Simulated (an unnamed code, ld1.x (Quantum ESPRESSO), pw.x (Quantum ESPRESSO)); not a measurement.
# From atom to crystal: RRKJ potential for nickel

ld1.x (Quantum ESPRESSO) 7.5 input, shortened:

```
&input
   title='Ni', zed=28., rel=1, dft='PBESOL', iswitch=3,
   config='[Ar] 3d8 4s2 4p0'
 /
 &inputp
   pseudotype=2, tm=.false., rho0=0.001, lloc=0,
   nlcc=.false.
 /
3
4P  2  1   0.00   0.00  3.32  3.32  0.0
3D  3  2   8.00   0.00  1.60  1.60  0.0
4S  1  0   2.00   0.00  1.66  1.66  0.0
 &test
   configts(1)='3d8 4s2 4p0'
 /
```

Crystal test: bcc Ni in pw.x 7.5, no spin, 17³ k-points, Fermi–Dirac smearing 0.01 Ry, cutoffs 135/540 Ry. The reference is all-electron LAPW (unnamed code) with the same functional, mesh and smearing; V0 and B0 come from Birch–Murnaghan fits to the pressures at five volumes. Errors are pseudo minus all-electron; Δ is the rms difference of the E(V) curves that follow from these fits, minima aligned, over ±6 % about the mean V0. Mesh and smearing are coarse, so the numbers serve the comparison and aren't converged zero-temperature values; the lattice is a test structure that the element need not adopt. Spin polarisation and strong correlation are left out, which matters for this element.

All-electron: a0 = 2.754 Å (V0 = 10.44 Å³/atom), B0 = 224.2 GPa.

Problem. How far does the potential miss the all-electron equation of state?

Solution. mean pressure error (GPa): +10.94; a0 (Å): 2.795; a0 error (%): +1.50; B0 error (%): -2.7; Δ (meV/atom): 23.3. The largest radius (3.32 bohr) exceeds half the bond length (2.25 bohr), so the spheres overlap, which is one possible source of error among others. This is a poor potential for the solid.

```csv
V (Å³/atom),P all-electron (GPa),P pseudo (GPa)
9.942,12.33,25.77
10.203,5.42,17.44
10.465,-0.55,10.24
10.727,-5.70,4.00
10.988,-10.14,-1.41
```

Problem. At the middle volume, how do free energy and pressure move when the wave cutoff is lowered (ecutrho kept at four times it)?

Solution.

| cutoff (Ry) | shift of F (meV/atom) | shift of P (GPa) |
| --- | --- | --- |
| 61 | +1141.9 | -175.33 |
| 81 | +95.3 | -1.41 |
| 108 | +6.0 | +0.08 |

The run at the middle volume (165 k-points, 7 iterations) took about 44 s on one core of a shared host (Neoverse-V1, 32 threads, 247 GiB, load 23).
